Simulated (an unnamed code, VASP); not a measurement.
## Cr: VASP beside the unnamed code

INCAR

```
SYSTEM = Cr
  ALGO = Normal
  EDIFF = 1E-7
  EDIFFG = -0.04
  ENCUT = 600
  GGA = PS
  IBRION = 2
  ISIF = 3
  ISMEAR = 0
  ISPIN = 2
  LASPH = .True.
  LCHARG = .False.
  LMAXMIX = 4
  LORBIT = 11
  LREAL = .False.
  LWAVE = .False.
  MAGMOM = 1.29 1.29 0.25 0.25
  NELM = 150
  NSW = 90
  PREC = Accurate
  SIGMA = 0.1
```

KPOINTS

```
k-points
0
Gamma
  9 9 2
  0 0 0
```

Contents of POSCAR:

```
Cr
1.0
    2.7166313329      0.0000000000      0.0000000000
   -1.3583156664      2.3526717470      0.0000000000
    0.0000000000      0.0000000000      8.7616722377
Cr
4
Direct
    0.0000000000      0.0000000000      0.0000000000
    0.0000000000      0.0000000000      0.5000000000
    0.3333333333      0.6666666667      0.7500000000
    0.6666666667      0.3333333333      0.2500000000
```

Input for the unnamed code:

```yaml
crystal:
  lattice:
    - [2.7166313329, 0.0, 0.0]
    - [-1.3583156664, 2.352671747, 0.0]
    - [0.0, 0.0, 8.7616722377]
  atoms:
    - { symbol: Cr, position: [0.0, 0.0, 0.0], spin: 1.29 }
    - { symbol: Cr, position: [0.0, 0.0, 0.5], spin: 1.29 }
    - { symbol: Cr, position: [0.3333333333, 0.6666666667, 0.75], spin: 0.25 }
    - { symbol: Cr, position: [0.6666666667, 0.3333333333, 0.25], spin: 0.25 }
basis:
  ecutwfc: 420
kpoints:
  mp_grid: { grid: [9, 9, 2] }
hamiltonian:
  xc: pbesol
scf:
  occupations: { method: gaussian, width: 0.1 }
  lower_state_search: "off"
output:
  forces: true
  stress: true
  eigenvalues: true
  populations: true
magnetization:
  spin_polarized: true
relax:
  adjacent_minimum: "off"
  f_tol: 0.04
  max_steps: 70
  cell: { stress_tol: 0.4 }
```

Alike in both runs: task relaxation of cell and atoms; functional PBEsol; k mesh 9 × 9 × 2; occupations gaussian, width 0.1 eV; collinear spin.

|  | VASP | unnamed code |
| --- | --- | --- |
| version | VASP 6.6.1 | unnamed code |
| potentials or method | VASP PAW PBE potentials, release 64 (Cr_pv) | scalar-relativistic, plane waves, PAW |
| plane-wave cutoff (eV) | 600 | 420 |
| valence electrons in the cell | 48 | 56 |

|  | VASP | unnamed code | unnamed code less VASP |
| --- | --- | --- | --- |
| gap on the k mesh at the Fermi level, each at its own relaxed structure (eV) | none | none | - |
| net moment per atom (μB) | 0.00 | 0.00 | 0.000 |
| relaxed volume (Å³/atom) | 11.43 | 11.46 | +0.029 |
| relaxed cell length with the largest relative difference (Å) | 8.654 | 8.668 | +0.0139 |
| energy change over the relaxation (meV/atom) | -341 | -335 | +5.3 |

A gap of «none» marks a metal or a gap that the smearing closes. The two sets of potentials don't hold the same shells in valence. The unnamed code warned: «seeded_moment_not_kept».

Caveats: the volume moved by over 15 %; the PAW data sets were made with another functional, which shifts forces and pressure a little (VASP).
